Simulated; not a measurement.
The calculation used DFT PBE, scalar-relativistic, plane waves, PAW. Cutoff 420 eV, Γ-centred meshes of about 0.25 Å⁻¹ or finer for metals and 0.3 Å⁻¹ for insulators (2π included), Gaussian smearing. No spin polarisation.

These are static total energies at zero pressure.

Two relaxed structures of InGaSeS4:

A.

```
CELL_PARAMETERS angstrom
3.80662 0.00000 0.00000
-1.90331 3.29663 0.00000
0.00000 0.00000 15.90410
ATOMIC_POSITIONS crystal
In 0.00000 0.00000 0.10286
Ga 0.33333 0.66667 0.34639
Se 0.00000 0.00000 0.41842
S 0.33333 0.66667 0.66154
S 0.33333 0.66667 0.78129
S 0.33333 0.66667 0.20661
S 0.66667 0.33333 0.02290
```

B.

```
CELL_PARAMETERS angstrom
6.66820 0.00000 0.00000
0.00000 3.66348 0.00000
-1.63751 0.00000 7.03677
ATOMIC_POSITIONS crystal
In 0.98420 0.00000 0.98378
Ga 0.52421 0.50000 0.03103
Se 0.77423 0.50000 0.51908
S 0.35870 0.00000 0.17465
S 0.86891 0.50000 0.22634
S 0.59547 0.00000 0.82276
S 0.06123 0.50000 0.74325
```

**Question.** Which is lower in energy, and by how much?

**Answer.** A is lower, by 65 meV/atom. A has space group P3m1 (No. 156), 28.5 Å³/atom and no gap on its mesh; B has space group Pm (No. 6), 24.6 Å³/atom and no gap. Counting S or Se atoms around Ga and In (for each partner element, those within 1.25 times its shortest distance or 1.15 times the sum of covalent radii, where it is the nearest in units of that sum or under 1.3), A has In 6, Ga 4 and B has In 6, Ga 5. A holds S–S pairs (shortest 1.90 Å); in B the shortest S–S distance is 3.28 Å. Both come from trial cells of a structure search, whose lowest cell (P1, 28.9 Å³/atom) lies 106 meV/atom below the lower of the two.

Weakly bound directions are ill-defined at this level, which has no dispersion term (P3m1), and this can change margins and order among such cells. A has imaginary phonons (to 142i cm⁻¹), so it is a saddle point at this level. A kick in its own cell came back all the same. Other cells relaxed within their symmetry can be saddle points. Some types were kept out of the candidates beforehand, so the set may lack a known form.

Wall-clock times, where recorded: PBE cell relaxation (3 runs, 7 to 14 atoms), 3.4 to 11 min each on 1 to 4 threads; PBE phonon run, 17 min on 3 threads. They ran on Arm Neoverse V1. Launch command of the longest: `dft run input.yaml --threads 3 --pin off --max-ram 7680MiB --backend cpu --events-out ev --progress --plain --runs-dir out`. Each time covers all that its run computed. The hosts were shared, so the times are rough. The program was a development build.
